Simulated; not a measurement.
## YN, relaxed from a wurtzite start to space group P6_3/mmc (read at 0.02 Å), explained

Computed with an electronic-structure code (plane waves, PAW, 420 eV cutoff): PBEsol, scalar-relativistic, no spin polarisation, Γ-centred 10×10×6 mesh, 0.05 eV Gaussian smearing; PAW files: the program's generated set soft_2.

This is a trial structure; measured cells of the compound in the Crystallography Open Database are in space group Fm-3m (rock salt).

The relaxed structure (symmetry read at 0.01 Å). The structure is hexagonal, space group P6_3/mmc (No. 194). The conventional cell has a = 3.989 Å, b = 3.989 Å, c = 4.866 Å, α = 90.00°, β = 90.00°, γ = 120.00°. Y (site symmetry -6m2) is surrounded by 5 N at 2.30 to 2.43 Å. Around N (site symmetry -6m2) lie 5 Y at 2.30 to 2.43 Å. (Neighbours are counted to 15 % beyond the shortest distance.)

Should it be a metal or an insulator?

Formal charges Y³⁺, N³⁻ balance and leave closed shells on every ion, so a band insulator is expected, and the gap is 0.61 eV.

What kind of gap is it?

It is indirect: 0.61 eV, against 0.86 eV for the smallest direct gap. Within 0.6 eV of the edges the projected states are 86 % N 2p at the top of the valence band and 91 % Y 4d at the bottom of the conduction band. Crossing the gap moves an electron from the anion's filled p shell to the metal's empty orbitals, as in polar semiconductors.

How stiff is it, in energy terms?

B0·V0 = 138.2 GPa × 16.77 Å³ = 14.46 eV/atom sets the scale: near the minimum ΔE ≈ ½ B0 V0 x², with x = V/V0 − 1, and a pressure of 1.4 GPa squeezes the volume by about 1 %. At the ends of the curve: x = −4.0 % predicts 11.6 meV/atom and the run gives 12.5; x = +4.0 % predicts 11.5 meV/atom and the run gives 10.8. The lopsidedness is anharmonic: atoms resist being pushed together more than being pulled apart.

All results together:

```
Volume                                                : 16.76 Å³/atom
Band gap                                              : 0.61 eV (band path included; the mesh alone gives 0.69 eV)
Smallest direct gap                                   : 0.86 eV
Formation energy from the elements (0 K, uncorrected) : -1.72 eV/atom
Bulk modulus (Birch–Murnaghan)                        : 138 GPa
Pressure derivative B0′                               : 4.2
Shear modulus (Hill)                                  : 52 GPa
Young's modulus                                       : 140 GPa
Poisson's ratio                                       : 0.33
Elastically stable                                    : yes
```

Semilocal functionals underestimate band gaps, commonly by a third or more.

Wall-clock times with 4 atoms in the input, where recorded: PBEsol fixed-volume relaxation (4 runs), 9.4 to 10 s each; PBEsol single point, 19 s; PBEsol elastic-constant run, 2.3 min. They ran on 4 threads (processor not recorded). The times give a sense of scale, and aren't a controlled comparison. The program was a development build.
